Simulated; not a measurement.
# WS2/MoS2: short-period superlattices

Aim: gap, minibands and decay constants of WS2/MoS2 superlattices of several periods. The crystals are WS2 2H layers and MoS2 2H layers, on a common net of side 3.17 Å (+0.0 % and +0.0 % against typed lattice constants near PBE's). Layer spacings come from each crystal relaxed along the normal on that net, and the joins take the mean spacing. The stacks are then relaxed. The first steps treat the bulk crystals alone.

Program: an electronic-structure code. Level of theory: PBE+D3(BJ) DFT, plane waves, PAW files, in the first sound run; inputs show where later runs differ. Results are calculated unless marked as measured.

### 1. The structure

It takes space group P6_3/mmc (No. 194, hexagonal). Conventional cell: a = 3.170 Å, b = 3.170 Å, c = 12.400 Å, α = 90.00°, β = 90.00°, γ = 120.00°. S has 3 W at 2.41 Å nearest. W has 6 S at 2.41 Å nearest. Farther neighbours and most contacts between anions are not listed.

### 2. Relaxing along the normal, crystal WS2 2H layers

The crystal is held to the common net and relaxed along the normal.

File input.yaml:

```yaml
crystal:
  lattice:
    - [3.17, 0.0, 0.0]
    - [-1.585, 2.74530053, 0.0]
    - [0.0, 0.0, 12.4]
  atoms:
    - { symbol: S, position: [0.3333333333, 0.6666666667, 0.0] }
    - { symbol: W, position: [0.0, 0.0, 0.1266129032] }
    - { symbol: S, position: [0.3333333333, 0.6666666667, 0.2532258065] }
    - { symbol: S, position: [0.0, 0.0, 0.5] }
    - { symbol: W, position: [0.3333333333, 0.6666666667, 0.6266129032] }
    - { symbol: S, position: [0.0, 0.0, 0.7532258065] }
kpoints:
  mp_grid: { grid: [8, 8, 2] }
scf:
  occupations: { method: fixed }
  max_iter: 120
hamiltonian:
  xc: pbe
  dispersion: d3bj
output: {}
relax:
  f_tol: 0.01
  max_steps: 40
  cell: { fix: [a, b, angles] }
```

Run with:

```console
$ dft run input.yaml --threads 4 --pin off --max-ram 10240MiB --backend cpu --events-out ev --progress --plain --runs-dir out
```

Numbers of over 12 decimals in the logs are rounded to 6 here.

The program printed:

```text
Engine: dft, x86_64-unknown-linux-gnu
Pseudopotentials: kind: paw
Pseudopotential: S, paw, valence charge 6, recommended cutoff 420 eV (normal), S.paw
Pseudopotential: W, paw, valence charge 14, recommended cutoff 420 eV (normal), W.paw
Functional definition: PBE
  parameter kappa = 0.804
  parameter beta = 0.066725
  exchange = pbe_x(kappa = kappa, mu = beta*pi^2/3)
  correlation = pbe_c(beta = beta)
Crystal: 6 atoms, lattice volume = 107.912 Å³
Basis set: ecut = 420 eV, 2081 PW (Γ), exchange–correlation on 48×48×180 points (8 copies of the dense FFT grid, shifted against one another)
Bands: 32, of which v1, the nominal top of the filled ones, is band 26 counted from 1 (25 counted from 0)
Symmetry: 24 space group operations
Space group: P63/mmc (ITA 194), of the structure as read, at distance tolerance 4.8e-5 Å
k-points: 20 of 128
Non-local potential: S, projectors of the file, l = 0: 2, l = 1: 2, l = 2: 2
Non-local potential: W, projectors of the file, l = 0: 3, l = 1: 2, l = 2: 2, l = 3: 1
PAW form: soft (Blöchl's): semilocal exchange-correlation on the pseudo side does not see the compensation charge
PAW one-centre angular grid: S, 110 points (default); XC on 64 Gauss nodes
PAW one-centre angular grid: W, 590 points (default); XC on 64 Gauss nodes
Initial density: superposition of atomic densities (neutral atoms: chi_scale 0, normalization atom), corrected by the library's trained network
Initial wavefunctions: pseudopotential atomic-orbital guess
Functional: x = pbe(κ = 0.804, μ = 0.219515), c = pbe(β = 0.066725)
SCF iter   1: F=—  HF=-24385.295199 eV  |F-HF|=—  |Δ(HF+E_count)|=         —  Δρ=5.10e-3  dr2=1.40e-2  ethr=1.77e-3  ⟨swp⟩=5.0  Hψ=2569  notcnv=0  defer=56
preconditioner: auto → Resta (q_TF=auto, 2.416 Å⁻¹)  ε∞=7.5  [insulator: Δε(μ)=1.145 eV  Ē_g=8.396 eV  n_scr=26 (ndim 8)  ℏωp=21.4 eV  f_vac=0.018  ε∞_Penn≈7.5]
SCF iter   2: F=—  HF=-24385.300207 eV  |F-HF|=—  |Δ(HF+E_count)|=   5.01e-3  Δρ=2.76e-3  dr2=2.17e-3  ethr=2.68e-5  ⟨swp⟩=2.1  Hψ=1076  notcnv=0  defer=76
SCF iter   3: F=—  HF=-24385.304042 eV  |F-HF|=—  |Δ(HF+E_count)|=   3.83e-3  Δρ=1.14e-3  dr2=4.33e-4  ethr=4.18e-6  ⟨swp⟩=2.1  Hψ=937  notcnv=0  defer=78
SCF iter   4: F=—  HF=-24385.304852 eV  |F-HF|=—  |Δ(HF+E_count)|=   8.10e-4  Δρ=6.66e-5  dr2=6.66e-6  ethr=8.33e-7  ⟨swp⟩=2.0  Hψ=991  notcnv=0  defer=78
SCF iter   5: F=—  HF=-24385.304957 eV  |F-HF|=—  |Δ(HF+E_count)|=   1.05e-4  Δρ=1.57e-5  dr2=3.04e-7  ethr=1.28e-8  ⟨swp⟩=2.1  Hψ=932  notcnv=0  defer=26
SCF iter   6: F=-24385.304957 eV  HF=-24385.304957 eV  |F-HF|=2.44e-8  |Δ(HF+E_count)|=   1.25e-7  Δρ=5.08e-6  dr2=4.03e-8  ethr=1.92e-10  ⟨swp⟩=4.5  Hψ=2162  notcnv=0
SCF 1 converged in 6 iterations: F = -24385.304957 eV  dr2 = 4.03e-8
  greatest PAW one-centre occupation: 1.000 electrons in one spin orbital (limit 2), on the W atom at site 4 (counted from 0), in its partial waves of l = 0
relax step   1: F+E_penalty+E_count = -24385.30495681 eV  Δ(F+E_penalty+E_count) = +0.000e0 eV  max|allowed force component| = 3.837e-2 eV/Å  Δτ_max = 0.0000 Å  P = -1.297 GPa  Ω = 107.912 Å³  fix = [a, b, alpha, beta, gamma]  reactions: a -1.518, b -1.518 GPa  (6 SCF iters, dr2 threshold 1.00e-7 eV, accepted)
Crystal: 6 atoms, lattice volume = 104.189 Å³
Basis set: ecut = 420 eV, 2045 PW (Γ), exchange–correlation on 48×48×180 points (8 copies of the dense FFT grid, shifted against one another)
Initial density: handed on by an earlier stage of this run
Initial wavefunctions: those handed on with the density
iter 1 solved again at ethr=2.40e-5 eV; its pass at ethr=3.10e-3 eV (dr2=1.25e-2 eV) is discarded
SCF iter   1: F=—  HF=-24385.313555 eV  |F-HF|=—  |Δ(HF+E_count)|=         —  Δρ=4.26e-3  dr2=1.24e-2  ethr=2.40e-5  ⟨swp⟩=2.5  Hψ=3211  notcnv=0  defer=41
automatic band count: iteration 1 solves 30 bands in place of 32: the levels show a gap, and the empty bands left out lie too high to hold charge; the band table lists the bands solved (type scf.n_extra_bands for more)
preconditioner: auto → Resta (q_TF=auto, 2.430 Å⁻¹)  ε∞=8.2  [insulator: Δε(μ)=0.957 eV  Ē_g=8.144 eV  n_scr=26 (ndim 8)  ℏωp=21.8 eV  f_vac=0.005  ε∞_Penn≈8.2]
SCF iter   2: F=—  HF=-24385.311725 eV  |F-HF|=—  |Δ(HF+E_count)|=   1.83e-3  Δρ=2.35e-3  dr2=4.11e-3  ethr=2.39e-5  ⟨swp⟩=1.1  Hψ=608  notcnv=0  defer=24
SCF iter   3: F=—  HF=-24385.311309 eV  |F-HF|=—  |Δ(HF+E_count)|=   4.16e-4  Δρ=4.81e-4  dr2=3.56e-4  ethr=7.90e-6  ⟨swp⟩=2.2  Hψ=883  notcnv=0  defer=40
SCF iter   4: F=—  HF=-24385.311341 eV  |F-HF|=—  |Δ(HF+E_count)|=   3.16e-5  Δρ=1.98e-4  dr2=9.35e-5  ethr=6.85e-7  ⟨swp⟩=2.0  Hψ=849  notcnv=0  defer=22
SCF iter   5: F=—  HF=-24385.311375 eV  |F-HF|=—  |Δ(HF+E_count)|=   3.40e-5  Δρ=5.86e-5  dr2=6.93e-6  ethr=1.80e-7  ⟨swp⟩=2.0  Hψ=867  notcnv=0  defer=24
SCF iter   6: F=-24385.311382 eV  HF=-24385.311382 eV  |F-HF|=3.55e-7  |Δ(HF+E_count)|=   6.99e-6  Δρ=9.81e-6  dr2=1.10e-7  ethr=1.15e-9  ⟨swp⟩=4.0  Hψ=2684  notcnv=0
SCF 2 converged in 6 iterations: F = -24385.311382 eV  dr2 = 1.10e-7
relax step   2: F+E_penalty+E_count = -24385.31138221 eV  Δ(F+E_penalty+E_count) = -6.425e-3 eV  max|allowed force component| = 7.599e-2 eV/Å  Δτ_max = 0.0567 Å  P = -0.996 GPa  Ω = 104.189 Å³  energy of the carried Pulay correction = +6.586e-4 eV  fix = [a, b, alpha, beta, gamma]  reactions: a -1.618, b -1.618 GPa  (6 SCF iters, dr2 threshold 6.00e-7 eV, accepted)
Crystal: 6 atoms, lattice volume = 105.736 Å³
iter 1 solved again at ethr=5.23e-6 eV; its pass at ethr=3.10e-3 eV (dr2=2.72e-3 eV) is discarded
SCF iter   1: F=—  HF=-24385.315371 eV  |F-HF|=—  |Δ(HF+E_count)|=         —  Δρ=1.96e-3  dr2=2.70e-3  ethr=5.23e-6  ⟨swp⟩=2.5  Hψ=3167  notcnv=0  defer=40
automatic band count: iteration 1 solves 30 bands in place of 32: the levels show a gap, and the empty bands left out lie too high to hold charge; the band table lists the bands solved (type scf.n_extra_bands for more)
preconditioner: auto → Resta (q_TF=auto, 2.424 Å⁻¹)  ε∞=8.1  [insulator: Δε(μ)=1.049 eV  Ē_g=8.132 eV  n_scr=26 (ndim 8)  ℏωp=21.7 eV  f_vac=0.013  ε∞_Penn≈8.1]
SCF iter   2: F=—  HF=-24385.314968 eV  |F-HF|=—  |Δ(HF+E_count)|=   4.04e-4  Δρ=1.06e-3  dr2=8.81e-4  ethr=5.19e-6  ⟨swp⟩=1.4  Hψ=647  notcnv=0  defer=25
SCF iter   3: F=—  HF=-24385.314901 eV  |F-HF|=—  |Δ(HF+E_count)|=   6.70e-5  Δρ=2.55e-4  dr2=1.02e-4  ethr=1.69e-6  ⟨swp⟩=2.0  Hψ=887  notcnv=0  defer=11
SCF iter   4: F=—  HF=-24385.314977 eV  |F-HF|=—  |Δ(HF+E_count)|=   7.64e-5  Δρ=1.00e-4  dr2=1.89e-5  ethr=1.96e-7  ⟨swp⟩=2.0  Hψ=845  notcnv=0  defer=2
SCF iter   5: F=—  HF=-24385.314988 eV  |F-HF|=—  |Δ(HF+E_count)|=   1.06e-5  Δρ=2.22e-5  dr2=1.28e-6  ethr=3.64e-8  ⟨swp⟩=2.0  Hψ=890  notcnv=0  defer=2
SCF iter   6: F=-24385.314989 eV  HF=-24385.314989 eV  |F-HF|=1.78e-8  |Δ(HF+E_count)|=   1.53e-6  Δρ=6.74e-6  dr2=6.44e-8  ethr=6.94e-10  ⟨swp⟩=5.0  Hψ=2411  notcnv=0
SCF 3 converged in 6 iterations: F = -24385.314989 eV  dr2 = 6.44e-8
relax step   3: F+E_penalty+E_count = -24385.31498934 eV  Δ(F+E_penalty+E_count) = -3.607e-3 eV  max|allowed force component| = 2.551e-2 eV/Å  Δτ_max = 0.0263 Å  P = -0.930 GPa  Ω = 105.736 Å³  energy of the carried Pulay correction = +3.822e-4 eV  fix = [a, b, alpha, beta, gamma]  reactions: a -1.432, b -1.432 GPa  (6 SCF iters, dr2 threshold 3.61e-7 eV, accepted)
[...]
relax step   4: F+E_penalty+E_count = -24385.31520194 eV  Δ(F+E_penalty+E_count) = -2.126e-4 eV  max|allowed force component| = 1.043e-3 eV/Å  Δτ_max = 0.0043 Å  P = -0.997 GPa  Ω = 105.514 Å³  energy of the carried Pulay correction = +4.217e-4 eV  fix = [a, b, alpha, beta, gamma]  reactions: a -1.494, b -1.494 GPa  (5 SCF iters, dr2 threshold 4.07e-8 eV, accepted)
Initial wavefunctions: pseudopotential atomic-orbital guess (no wavefunctions were taken with the density)
iter 1 solved again at ethr=9.85e-8 eV; its pass at ethr=3.10e-3 eV (dr2=5.12e-5 eV) is discarded
SCF iter   1: F=—  HF=-24385.314731 eV  |F-HF|=—  |Δ(HF+E_count)|=         —  Δρ=4.55e-5  dr2=3.21e-7  ethr=9.85e-8  ⟨swp⟩=3.3  Hψ=4207  notcnv=0  defer=80
preconditioner: auto → Resta (q_TF=auto, 2.425 Å⁻¹)  ε∞=7.6  [insulator: Δε(μ)=1.033 eV  Ē_g=8.434 eV  n_scr=26 (ndim 8)  ℏωp=21.7 eV  f_vac=0.010  ε∞_Penn≈7.6]
SCF iter   2: F=—  HF=-24385.314783 eV  |F-HF|=—  |Δ(HF+E_count)|=   5.20e-5  Δρ=2.38e-5  dr2=9.03e-8  ethr=6.17e-10  ⟨swp⟩=2.1  Hψ=1093  notcnv=0  defer=56
SCF iter   3: F=—  HF=-24385.314783 eV  |F-HF|=—  |Δ(HF+E_count)|=   8.00e-8  Δρ=1.47e-6  dr2=2.07e-9  ethr=1.74e-10  ⟨swp⟩=2.0  Hψ=1109  notcnv=0  defer=56
SCF iter   4: F=—  HF=-24385.314783 eV  |F-HF|=—  |Δ(HF+E_count)|=   2.86e-9  Δρ=4.46e-7  dr2=4.36e-10  ethr=3.99e-12  ⟨swp⟩=2.0  Hψ=926  notcnv=0  defer=56
SCF iter   5: F=—  HF=-24385.314783 eV  |F-HF|=—  |Δ(HF+E_count)|=  6.91e-10  Δρ=2.07e-7  dr2=7.35e-11  ethr=1.00e-12  ⟨swp⟩=2.0  Hψ=949  notcnv=0  defer=56
SCF iter   6: F=-24385.314783 eV  HF=-24385.314783 eV  |F-HF|=3.64e-11  |Δ(HF+E_count)|=  1.46e-11  Δρ=1.04e-7  dr2=2.76e-11  ethr=1.00e-12  ⟨swp⟩=5.0  Hψ=2206  notcnv=0
SCF 5 converged in 6 iterations: F = -24385.314783 eV  dr2 = 2.76e-11
relax step   5: F+E_penalty+E_count = -24385.31478289 eV  Δ(F+E_penalty+E_count) = +4.190e-4 eV  max|allowed force component| = 1.152e-3 eV/Å  Δτ_max = 0.0000 Å  P = -0.998 GPa  Ω = 105.514 Å³  fix = [a, b, alpha, beta, gamma]  reactions: a -1.494, b -1.494 GPa  stress off target by 6.46e-3 GPa on what of the cell is left free  SCF on the basis re-selected at this cell (its energy is not comparable with the rows above)  (6 SCF iters)
basis re-selected at this cell: Δ(F+E_penalty+E_count) = +4.190e-4 eV, ΔP = -0.001 GPa vs the last step (what re-selecting the basis moved, of the pressure what is left beyond the Pulay correction that the steps carried, after the strain that the cell walked since its last selection, with what the two solves' SCF thresholds leave and, on support functions, any second-order correction that the steps lacked; it is no m [...]
SCF converged after 6 iterations
Free energy (F): -24385.314783 eV
Harris-Foulkes:  -24385.314783 eV  (|F-HF|=3.64e-11)
Internal energy: -24385.314783 eV  (E = F + TS)
E sigma→0 (E₀):  -24385.314783 eV
Fermi energy:    11.964760 eV
--- Per-component energies (eV) ---
  E_band       = -364.417536
  E_kinetic    = 1333.468874
  E_local      = -3366.237571  (includes V_loc(G=0)·N_el)
  E_nonlocal   = 114.783756
  E_hartree    = 1327.266062
  E_xc         = -924.793988
  E_vxc        = -830.757663  (∫ρ·V_xc dr)
  E_paw        = -19526.277340  (= ΣΔE_a)
  E_vpaw       = -270.206644  (= ΣTr[D̂ρ^β])
  E_aug_tail   = -0.000122  (compensation charges beyond the density's cutoff)
  E_ewald      = -3340.936528
  E_disp       = -2.587926  (pairwise vdW)
  E_smearing   = -0.000000  (= −TS)
  E_closure    = -0.000000  (closes the sum)
  Σ components = -24385.314783   (vs F -24385.314783, Δ=0.00e0)
--- Forces (eV/Å), atoms counted from 1 ---
  atom   1  S      0.00000000    -0.00000000    -0.00115159
  atom   2  W      0.00000000     0.00000000     0.00000000
  atom   3  S     -0.00000000    -0.00000000     0.00115159
  atom   4  S     -0.00000000    -0.00000000    -0.00115159
  atom   5  W     -0.00000000    -0.00000000     0.00000000
  atom   6  S     -0.00000000    -0.00000000     0.00115159
  max |Σ_I F_I| component: 9.25e-18 eV/Å
--- Stress (GPa, compression-positive) ---
       -1.493799       0.000000       0.000000
       -0.000000      -1.493799       0.000000
        0.000000       0.000000      -0.006464
  P = ⅓ Tr σ = -0.9980 GPa (-9.980 kbar)
--- Relaxed structure (4 steps of the walk, 4 accepted, 1 SCFs on fresh bases) ---
  F+E_penalty+E_count = -24385.31478289 eV   max|allowed force component| = 1.152e-3 eV/Å   (the final SCF, on the basis selected at the relaxed cell)
  cell:  # Å, volume = 105.5137 Å³
    - [3.170000, 0, 0.0]
    - [-1.585000, 2.745301, 0.0]
    - [0.0, 0.0, 12.124383]
  atoms:
    - { symbol: S, position: [0.333333, 0.666667, -0.00279657] }
    - { symbol: W, position: [9.25185853962003e-18, -5.08852219630634e-17, 0.126613] }
    - { symbol: S, position: [0.333333, 0.666667, 0.256022] }
    - { symbol: S, position: [9.25185853962003e-18, -5.08852219630634e-17, 0.497203] }
    - { symbol: W, position: [0.333333, 0.666667, 0.626613] }
    - { symbol: S, position: [9.25185853962003e-18, -5.08852219630634e-17, 0.756022] }
```

It took 5.2 s on 4 threads of Intel Xeon Platinum 8259CL at 2.50GHz (Skylake/Cascade Lake), shared host; peak memory 0.57 GiB; 17 s of CPU time.

Relaxation path:

```csv
step,energy less that of the first step (eV),largest force component (eV/Å),pressure (GPa),volume (Å³)
1,0.0000,0.0384,-1.30,107.91
2,-0.0064,0.0760,-1.00,104.19
3,-0.0100,0.0255,-0.93,105.74
4,-0.0102,0.0010,-1.00,105.51
5*,-0.0098,0.0012,-1.00,105.51
```

Relaxation steps marked * repeat the geometry before them on a plane-wave basis chosen anew for their cell, so energy and pressure can jump there.

Forces are held to the 24 operations that the run works with; a distortion that breaks them can't arise in this run.

```csv
"conventional cell, symmetrised",before,after,change
a (Å),3.170,3.170,+0.0 %
b (Å),3.170,3.170,+0.0 %
c (Å),12.400,12.124,-2.2 %
volume (Å³/atom),17.99,17.59,-2.2 %
```

The atoms that moved most (Å, as changes of fractional coordinates times the final cell):

```csv
atom,dx,dy,dz,length
S3,0.000,0.000,0.034,0.034
S6,0.000,0.000,0.034,0.034
S1,0.000,0.000,-0.034,0.034
S4,0.000,0.000,-0.034,0.034
```

The relaxed structure:

```cif
data_structure
_symmetry_space_group_name_H-M 'P 1'
_symmetry_Int_Tables_number 1
_cell_length_a 3.1700
_cell_length_b 3.1700
_cell_length_c 12.1244
_cell_angle_alpha 90.000
_cell_angle_beta 90.000
_cell_angle_gamma 120.000
_cell_volume 105.51
loop_
_atom_site_label
_atom_site_type_symbol
_atom_site_fract_x
_atom_site_fract_y
_atom_site_fract_z
_atom_site_occupancy
S1 S 0.33333 0.66667 0.99720 1
W2 W 0.00000 0.00000 0.12661 1
S3 S 0.33333 0.66667 0.25602 1
S4 S 0.00000 0.00000 0.49720 1
W5 W 0.33333 0.66667 0.62661 1
S6 S 0.00000 0.00000 0.75602 1
```

This step gave:

```
free energy  : -24385.3148 eV
Fermi energy : 11.96 eV
pressure     : -0.9980 GPa
```

The relaxation ends with a largest force component of 0.0012 eV/Å.

### 3. The bulk crystal and its band edges, crystal WS2 2H layers

This step: PBE DFT, plane waves, PAW files.

The band edges of this cell are searched, off the mesh as well.

File input.yaml:

```yaml
crystal:
  lattice:
    - [3.17, 0.0, 0.0]
    - [-1.585, 2.74530053, 0.0]
    - [0.0, 0.0, 12.1243827361]
  atoms:
    - { symbol: S, position: [0.3333333333, 0.6666666667, -0.0027965736] }
    - { symbol: W, position: [0.0, 0.0, 0.1266129032] }
    - { symbol: S, position: [0.3333333333, 0.6666666667, 0.25602238] }
    - { symbol: S, position: [0.0, 0.0, 0.4972034264] }
    - { symbol: W, position: [0.3333333333, 0.6666666667, 0.6266129032] }
    - { symbol: S, position: [0.0, 0.0, 0.75602238] }
kpoints:
  mp_grid: { grid: [12, 12, 2] }
  band_path: { path: [VBM, CBM], npoints: 24 }
scf:
  occupations: { method: fixed }
  max_iter: 120
hamiltonian:
  xc: pbe
output:
  eigenvalues: true
checkpoint:
  write: WS2.run
  compress: false
  write_wavefunctions: false
```

The program printed:

```text
[...]
Crystal: 6 atoms, lattice volume = 105.514 Å³
Basis set: ecut = 420 eV, 2045 PW (Γ)
Bands: 32, of which v1, the nominal top of the filled ones, is band 26 counted from 1 (25 counted from 0)
Symmetry: 24 space group operations
[...]
k-points: 38 of 288
[...]
SCF iter   1: F=—  HF=-24382.716751 eV  |F-HF|=—  |Δ(HF+E_count)|=         —  Δρ=5.04e-3  dr2=9.70e-3  ethr=1.77e-3  ⟨swp⟩=5.0  Hψ=4866  notcnv=0  defer=117
[...]
SCF iter   6: F=-24382.727099 eV  HF=-24382.727099 eV  |F-HF|=7.16e-8  |Δ(HF+E_count)|=   7.32e-7  Δρ=8.54e-6  dr2=8.55e-8  ethr=1.92e-10  ⟨swp⟩=7.6  Hψ=5189  notcnv=0
SCF 1 converged in 6 iterations: F = -24382.727099 eV  dr2 = 8.55e-8
[...]
NSCF: frozen V_eff on 28 k-points
[...]
SCF converged after 6 iterations
Free energy (F): -24382.727099 eV
[...]
Internal energy: -24382.727099 eV  (E = F + TS)
E sigma→0 (E₀):  -24382.727099 eV
Fermi energy:    11.964853 eV
[...]
--- Band table (eV; the first three rows and the last of 38) ---
  k-point 0: bands = [... 22 lower, 9.6624, 10.5586, 10.7081, 11.9649, 14.1378, 14.1378, 14.1498, 14.1498, ... 2 higher]
  k-point 1: bands = [... 22 lower, 9.6279, 9.6279, 11.6671, 11.6671, 14.1259, 14.1259, 14.1259, 14.1259, ... 2 higher]
  k-point 2: bands = [... 22 lower, 9.6731, 10.6628, 10.7201, 11.7090, 14.0416, 14.0470, 14.0579, 14.1090, ... 2 higher]
  k-point 37: bands = [... 22 lower, 8.7987, 8.7987, 11.2151, 11.2151, 13.1097, 13.1097, 14.4633, 14.4633, ... 2 higher]
```

The job ended after 5.6 s (4 threads; peak memory 0.55 GiB).

Numbers from this step:

```yaml
free_energy: -24382.7271 eV
gap_on_the_k_mesh: 0.8845 eV
gap_on_path: 0.8780 eV, by band count; negative where bands overlap
edge_places_on_path: 0, 0.6917 1/A along the path
```

The electronic bands at the labelled points (eV, zero at the Fermi level (highest filled level under fixed occupations); v1 is the highest filled band, c1 the lowest empty one):

```csv
point,v4,v3,v2,v1,c1,c2,c3,c4
VBM,-2.30,-1.41,-1.26,0.00,2.17,2.17,2.18,2.18
halfway,-2.22,-1.34,-1.27,-0.76,1.54,1.92,1.94,2.12
CBM,-2.18,-2.00,-1.64,-1.58,0.88,1.79,2.00,2.08
```

The searched edges give 0.878 eV, against 0.885 eV on the mesh.

[end of part 1 of 4]

[Logs are printed without paths, hosts, clocks, repeated set-up lines and the standing remarks that a program may print on its own settings, such as how far it seeks lower states.]

[Hosts, paths, dates, database ids (printed as entryN), source tags and the programs' standing remarks are cut or masked in the printed files.]
